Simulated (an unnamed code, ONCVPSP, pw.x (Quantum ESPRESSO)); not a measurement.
# pw.x on bcc P: one setting changed

Potential: optimised norm-conserving Vanderbilt (ONCV), ONCVPSP 4.0.1.1 (patched build), LDA (Perdew-Wang 92); core [Ne], reference 3s2 3p1; waves: 3s: rc 1.60 bohr, ncon 4, nbas 7, qcut 4.6 1/bohr, 2 projectors, debl 1.6 Ha; 3p: rc 1.55 bohr, ncon 5, nbas 9, qcut 5.3 1/bohr, 2 projectors, debl 3.7 Ha; d scattering state at 0.42 Ha: rc 1.75 bohr, ncon 3, nbas 6, qcut 6.6 1/bohr, 2 projectors, debl 0.4 Ha; local part: polynomial inside 1.55 bohr (lpopt 3, dvloc0 -1 Ha); core correction: none. In the d channel the program set the typed energies aside and used 0.050, 0.450 Ha.

The reference run (k-mesh 15³, cutoffs 85/340 Ry, Fermi–Dirac 0.01 Ry, mixing_beta 0.4, conv_thr 1e-9, no spin) gives -1.47 GPa at 13.634 Å³/atom, where all-electron LAPW gives -0.50 GPa. This run, with its own iteration cap, changes degauss to 1e-05, a wrong or extreme entry chosen on purpose.

```
&control
  calculation='scf', prefix='x', pseudo_dir='./', outdir='./tmp', tstress=.true., disk_io='none'
/
&system
  ibrav=0, nat=1, ntyp=1, ecutwfc=85, ecutrho=340, nbnd=9,
  occupations='smearing', smearing='fd', degauss=1e-05
/
&electrons
  conv_thr=1e-09, mixing_beta=0.4, electron_maxstep=70
/
ATOMIC_SPECIES
P 1.0 P.UPF
CELL_PARAMETERS angstrom
  -1.50494663 1.50494663 1.50494663
  1.50494663 -1.50494663 1.50494663
  1.50494663 1.50494663 -1.50494663
ATOMIC_POSITIONS crystal
P 0.0000 0.0000 0.0000
K_POINTS automatic
15 15 15 0 0 0
```

```bash
pw.x < P.scf.in > P.scf.out
```

Question: How does the run end?

Answer: It converges in 9 iterations; the free energy moves by +15.4 meV/atom and the pressure by +0.17 GPa. With next to no smearing the run approaches the zero-width result on this mesh, which converges more slowly with k-points.

```
Message from routine setup:
     using ibrav=0 with symmetry is DISCOURAGED, use correct ibrav instead
     lattice parameter (alat)  =       4.9258  a.u.
     unit-cell volume          =      92.0068 (a.u.)^3
     number of electrons       =         5.00
     number of Kohn-Sham states=            9
     kinetic-energy cutoff     =      85.0000  Ry
     charge density cutoff     =     340.0000  Ry
     scf convergence threshold =      1.0E-09
     Exchange-correlation= SLA  PW   NOGX NOGC
     number of k points=   120  Fermi-Dirac smearing, width (Ry)=  0.0000
     iteration #  1     ecut=    85.00 Ry     beta= 0.40
     total energy              =     -13.25891554 Ry
     estimated scf accuracy    <       0.18907010 Ry
     iteration #  2     ecut=    85.00 Ry     beta= 0.40
     total energy              =     -13.23733258 Ry
     estimated scf accuracy    <       0.04964302 Ry
     iteration #  3     ecut=    85.00 Ry     beta= 0.40
     total energy              =     -13.24173319 Ry
     estimated scf accuracy    <       0.00002704 Ry
     [... 3 iterations left out ...]
     iteration #  7     ecut=    85.00 Ry     beta= 0.40
     total energy              =     -13.24184252 Ry
     estimated scf accuracy    <          2.0E-09 Ry
     iteration #  8     ecut=    85.00 Ry     beta= 0.40
     total energy              =     -13.24184252 Ry
     estimated scf accuracy    <          2.4E-09 Ry
     iteration #  9     ecut=    85.00 Ry     beta= 0.40
     the Fermi energy is    11.7594 ev
!    total energy              =     -13.24184252 Ry
     estimated scf accuracy    <          8.7E-12 Ry
     smearing contrib. (-TS)   =      -0.00000002 Ry
     The total energy is F=E-TS. E is the sum of the following terms:
     one-electron contribution =       5.95939797 Ry
     hartree contribution      =       0.19590207 Ry
     xc contribution           =      -3.40156364 Ry
     ewald contribution        =     -15.99557891 Ry
     convergence has been achieved in   9 iterations
          total   stress  (Ry/bohr**3)                   (kbar)     P=      -13.04
     Message from routine punch:
     Nothing written, as per user request (disk_io='none')
```

The run took about 9.4 s on one core of a shared host (Intel(R) Xeon(R) 6975P-C, 192 threads, 378 GiB, load 51).

Quantum ESPRESSO was version 7.5.
